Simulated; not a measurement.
An input:

```yaml
crystal:
  lattice:
    - [2.2998754767, 0.0, 0.0]
    - [0.0, 2.2998754767, 0.0]
    - [0.0, 0.0, 2.2998754767]
  atoms:
    - { symbol: Co, position: [0.0, 0.0, 0.0] }
hamiltonian:
  xc: revpbe
  pseudopotentials:
    kind: paw
    paw:
      Co: "pseudopotentials/Co.paw"
basis:
  ecutwfc: 420
  fft_grid_basis: typed
kpoints:
  mp_grid: { grid: [22, 22, 22], shift: [0, 0, 0] }
magnetization:
  spin_polarized: false
scf:
  occupations: { method: fermi_dirac, width: 0.1 }
output:
  write_density: true
  write_potential: true
  elf: true
  volumetric_format: npy
```

and its output:

```
Engine: dft, aarch64-unknown-linux-gnu
Pseudopotentials: kind: paw
Pseudopotential: Co, paw, valence charge 17, recommended cutoff 420 eV (normal) 
Functional definition: revPBE
  parameter kappa = 1.245
  parameter beta = 0.06672455060314922
  exchange = pbe_x(kappa = kappa, mu = beta*pi^2/3)
  correlation = pbe_c(beta = beta)
Crystal: 1 atoms, lattice volume = 12.165 Å³
Basis set: ecut = 420 eV, 251 PW (Γ)
Bands: 13, of which v1, the nominal top of the filled ones, is band 9 counted from 1 (8 counted from 0)
Symmetry: 48 space group operations
Space group: Pm-3m (ITA 221), of the structure as read, at distance tolerance 2.3e-5 Å
k-points: 364 of 10648
Non-local potential: Co, projectors of the file, l = 0: 3, l = 1: 2, l = 2: 3, l = 3: 1
PAW form: soft (Blöchl's): semilocal exchange-correlation on the pseudo side does not see the compensation charge
PAW frozen core: Co, regenerated for the run's functional, and the local potential with it (the file was generated under x = pbe(κ = 0.804, μ = 0.2195149727645171), c = pbe(β = 0.06672455060314922))
PAW one-centre angular grid: Co, 590 points (default); XC on 64 Gauss nodes
Initial density: superposition of atomic densities (neutral atoms: chi_scale 0, normalization atom), corrected by the library's trained network
Initial wavefunctions: pseudopotential atomic-orbital guess
Functional: x = revpbe(κ = 1.245, μ = 0.2195149727645171), c = pbe(β = 0.06672455060314922)
SCF iter   1: F=—  HF=-5128.615579 eV  |F-HF|=—  |Δ(HF+E_count)|=         —  Δρ=3.11e-3  dr2=4.40e-4  ethr=1.77e-3  ⟨swp⟩=5.1  Hψ=23908  notcnv=0
SCF iter   2: F=—  HF=-5128.615678 eV  |F-HF|=—  |Δ(HF+E_count)|=   9.82e-5  Δρ=1.83e-3  dr2=2.16e-4  ethr=2.59e-6  ⟨swp⟩=2.2  Hψ=10547  notcnv=0
SCF iter   3: F=—  HF=-5128.615678 eV  |F-HF|=—  |Δ(HF+E_count)|=   7.68e-7  Δρ=4.26e-4  dr2=9.63e-6  ethr=1.27e-6  ⟨swp⟩=2.1  Hψ=6074  notcnv=0
SCF iter   4: F=—  HF=-5128.615674 eV  |F-HF|=—  |Δ(HF+E_count)|=   3.93e-6  Δρ=1.71e-4  dr2=2.10e-6  ethr=5.67e-8  ⟨swp⟩=2.0  Hψ=7857  notcnv=0
SCF iter   5: F=—  HF=-5128.615674 eV  |F-HF|=—  |Δ(HF+E_count)|=   3.24e-7  Δρ=9.65e-5  dr2=5.20e-7  ethr=1.23e-8  ⟨swp⟩=1.0  Hψ=4739  notcnv=0
SCF iter   6: F=-5128.615674 eV  HF=-5128.615674 eV  |F-HF|=3.31e-8  |Δ(HF+E_count)|=   1.01e-7  Δρ=2.63e-5  dr2=3.45e-8  ethr=5.88e-10  ⟨swp⟩=1.1  Hψ=12328  notcnv=0
SCF 1 converged in 6 iterations: F = -5128.615674 eV  dr2 = 3.45e-8
SCF converged after 6 iterations
Free energy (F): -5128.615674 eV
Harris-Foulkes:  -5128.615674 eV  (|F-HF|=3.31e-8)
Internal energy: -5128.518653 eV  (E = F + TS)
E sigma→0 (E₀):  -5128.567163 eV
Entropy (-TS):   -0.097021 eV (-97.021 meV/atom)
Fermi energy:    16.272494 eV
--- Per-component energies (eV) ---
  E_band       = -280.796578
  E_kinetic    = 454.896000
  E_local      = -3092.574260  (includes V_loc(G=0)·N_el)
  E_nonlocal   = 457.058154
  E_hartree    = 1298.858221
  E_xc         = -158.355700
  E_vxc        = -204.070493  (∫ρ·V_xc dr)
  E_paw        = -1521.401707  (= ΣΔE_a)
  E_vpaw       = -493.835564  (= ΣTr[D̂ρ^β])
  E_aug_tail   = 0.000067  (compensation charges beyond the density's cutoff)
  E_ewald      = -2566.966475
  E_core_change = -0.032954  (= ΣΔE_core)
  E_smearing   = -0.097021  (= −TS)
  E_closure    = 0.000000  (closes the sum)
  Σ components = -5128.615674   (vs F -5128.615674, Δ=0.00e0)
--- Band table (eV; the first three rows and the last of 364) ---
  k-point 0: bands = ["-78.6870", "-41.7104", "-41.7104", "-41.7104", "8.1075", "12.7734", "12.7734", "16.7462", "16.7462", "16.7462", "36.1116", "36.1116", "36.1116"]
  k-point 1: bands = ["-78.6860", "-41.7184", "-41.7097", "-41.7097", "8.1714", "12.7837", "12.8061", "16.7173", "16.7173", "16.7485", "35.2199", "36.1992", "36.1992"]
  k-point 2: bands = ["-78.6830", "-41.7418", "-41.7078", "-41.7078", "8.3612", "12.8137", "12.9025", "16.6337", "16.6337", "16.7552", "33.4841", "36.4593", "36.4593"]
  k-point 363: bands = ["-78.5392", "-42.0096", "-42.0096", "-42.0096", "13.1174", "13.1174", "13.1174", "17.6965", "17.6965", "28.7684", "28.7684", "28.7684", "29.5521"]
```

The run behind this needed 3.8 s of wall time on 2 threads of Arm Neoverse N1. The host was shared with other jobs. The program was a development build.
